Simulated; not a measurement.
MgCd5S6 (P-4m2) at 2 levels of theory

One geometry, relaxed with PBE; plane waves with PAW potentials, scalar-relativistic. No spin polarisation. Gaps are the least over mesh and band path; pressure is positive in compression.

Space group P-4m2 (No. 115). a = 4.168 Å, b = 4.168 Å, c = 17.620 Å, α = 90.00°, β = 90.00°, γ = 90.00°
| atom | site | symmetry | x | y | z |
| --- | --- | --- | --- | --- | --- |
| Mg | 1b | -4m2 | 0.5000 | 0.5000 | 0.0000 |
| Cd | 2e | 2mm. | 0.0000 | 0.0000 | 0.8389 |
| Cd | 2f | 2mm. | 0.5000 | 0.5000 | 0.3306 |
| Cd | 1d | -4m2 | 0.0000 | 0.0000 | 0.5000 |
| S | 2g | 2mm. | 0.5000 | 0.0000 | 0.0761 |
| S | 2g | 2mm. | 0.0000 | 0.5000 | 0.2459 |
| S | 2g | 2mm. | 0.5000 | 0.0000 | 0.4153 |

```
level  cutoff (eV)  k mesh  gap (eV)  pressure (GPa)
  PBE          420   8×8×2      1.30             0.0
```

Problem. What comes out on the same cell with r2SCAN?

Solution.
```tsv
level	cutoff (eV)	k mesh	gap (eV)	pressure (GPa)
r2SCAN	500	8×8×2	1.75	-1.4
```

The cell was found from a structure generator's guess, not taken from experiment.

Wall-clock times with 12 atoms in the input, where recorded: PBE cell relaxation, 5.5 min; PBE single point, 8.1 min; r2SCAN single point, 14 min. They ran on one thread of Intel Xeon Platinum 8259CL (Skylake/Cascade Lake). This isn't a like-for-like benchmark. The hosts were shared with other jobs. The program was a development build.
